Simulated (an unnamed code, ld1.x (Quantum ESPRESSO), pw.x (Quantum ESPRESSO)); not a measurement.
## F (Z = 9): does the ultrasoft potential hold in the solid?

ld1.x (Quantum ESPRESSO) 7.5 input, shortened:

```
&input
   title='F', zed=9., rel=1, dft='PBE', iswitch=3,
   config='[He] 2s2 2p5 3d-2'
 /
 &inputp
   pseudotype=3, tm=.true., lloc=-1, rcloc=1.00,
   nlcc=.false.,
   which_augfun='PSQ', rmatch_augfun_nc=.true.
 /
5
2S  1  0   2.00   0.00  0.65  0.80  0.0
2S  1  0   0.00  -1.80  0.65  0.80  0.0
2P  2  1   5.00   0.00  1.00  1.05  0.0
2P  2  1   0.00   0.60  1.00  1.05  0.0
3D  3  2  -2.00  -0.10  0.80  1.05  0.0
 &test
   configts(1)='2s2 2p5'
 /
```

Atomic tests: cutoffs needed: 70 Ry and 120 Ry (the cutoffs (Ry, on a coarse ladder) from which the occupation-weighted sum of valence levels, in a spherical-Bessel basis at the reference potential, stays within 10 and 1 mRy of its value at 400 Ry); ghost test: no extra level below or beside the all-electron valence levels (s, p, d, f tested) (spherical-Bessel basis up to 400 Ry, 20 bohr box); largest excitation error: -398 meV (all-electron minus pseudo) for 2s2 2p1, out of 7 test configurations.

Crystal test: diamond F in pw.x 7.5, no spin, 9³ k-points, Fermi–Dirac smearing 0.01 Ry, cutoffs 145/900 Ry. The reference is all-electron LAPW (unnamed code) with the same functional, mesh and smearing; V0 and B0 come from Birch–Murnaghan fits to the pressures at five volumes. Errors are pseudo minus all-electron; Δ is the rms difference of the E(V) curves that follow from these fits, minima aligned, over ±6 % about the mean V0. Mesh and smearing are coarse, so the numbers serve the comparison and aren't converged zero-temperature values; the lattice is a test structure that the element need not adopt.

All-electron: a0 = 4.909 Å (V0 = 14.79 Å³/atom), B0 = 35.2 GPa.

**Question.** How far does the potential miss the all-electron equation of state?

**Answer.** mean pressure error (GPa): -0.00; a0 (Å): 4.909; a0 error (%): -0.00; B0 error (%): -0.0; Δ (meV/atom): 0.0.

```
V (Å³/atom)  P all-electron (GPa)  P pseudo (GPa)
     14.052                  2.06            2.05
     14.422                  0.94            0.94
     14.792                 -0.01           -0.01
     15.162                 -0.82           -0.82
     15.532                 -1.51           -1.51
```

**Question.** At the middle volume, how do free energy and pressure move when the wave cutoff is lowered (ecutrho held at 900 Ry)?

**Answer.**

```json
{"cutoff (Ry)": "65", "shift of F (meV/atom)": "+88.4", "shift of P (GPa)": "-6.15"}
{"cutoff (Ry)": "87", "shift of F (meV/atom)": "+30.7", "shift of P (GPa)": "-0.26"}
{"cutoff (Ry)": "116", "shift of F (meV/atom)": "+6.3", "shift of P (GPa)": "-0.51"}
```

The 8 pw.x runs together took about 8 min on one core of a shared server CPU.
